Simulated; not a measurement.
## Ti6Ge5 under strain: Electrostatic potentials at the Ti nuclei

Cell: a diffraction structure from the COD, relaxed with PBE at fixed cell and then changed (z stretched by 1 %, ions relaxed).

```
Ti Ge
1.0
    -3.97700    8.45750    2.64267
     3.97700   -8.45750    2.64267
     3.97700    8.45750   -2.64267
Ti Ge
12 10
Direct
  0.14159 0.11239 0.25398
  0.85841 0.88761 0.74602
  0.64159 0.38761 0.02920
  0.35841 0.61239 0.97080
  0.43704 0.24243 0.67946
  0.56296 0.75757 0.32054
  0.93704 0.25757 0.19461
  0.06296 0.74243 0.80539
  0.05835 0.75000 0.30835
  0.44165 0.75000 0.69165
  0.94165 0.25000 0.69165
  0.55835 0.25000 0.30835
  0.28882 0.29903 0.58785
  0.71118 0.70097 0.41215
  0.78882 0.20097 0.98978
  0.21118 0.79903 0.01022
  0.06818 0.40268 0.47086
  0.93182 0.59732 0.52914
  0.56818 0.09732 0.66549
  0.43182 0.90268 0.33451
  0.75000 0.75000 0.00000
  0.25000 0.25000 0.00000
```

Atoms are numbered from 1 in the order listed; like atoms form one site, named after its first atom.

Computed with an electronic-structure code: DFT, PBE, plane waves and PAW, scalar-relativistic, 420 eV cutoff, Γ-centred 8×8×8 k-points, Fermi–Dirac smearing 0.05 eV.

The potential at a nucleus is that of all electrons and the other nuclei. A higher potential binds the core electrons more strongly, so differences between sites of one element are the initial-state part of core-level shifts.

(1) Rank the Ti sites by the potential at the nucleus, lowest first, and give each against the lowest.
A. atom 5: 7 Ge at 2.50–2.89 Å; also 5 Ti at 3.18–3.23 Å
B. atom 1: 7 Ge at 2.62–2.98 Å, 7 Ti at 3.18–3.24 Å; also 3 Ti at 3.46–3.65 Å
C. atom 9: 6 Ge at 2.59–2.74 Å, 2 Ti at 2.64 Å

Answers

(1) C (0.00 V), A (0.37 V), B (0.96 V).

Time and hardware: the run behind this (22 atoms in its input) needed 4.9 min of wall time on 4 threads of Arm Neoverse V1, with a peak memory of 4.9 GiB. Command: `dft run input.yaml --threads 4 --pin off --max-ram 8192MiB --backend cpu --events-out ev --progress --plain --runs-dir out`. The host was shared, and the program was a development build.
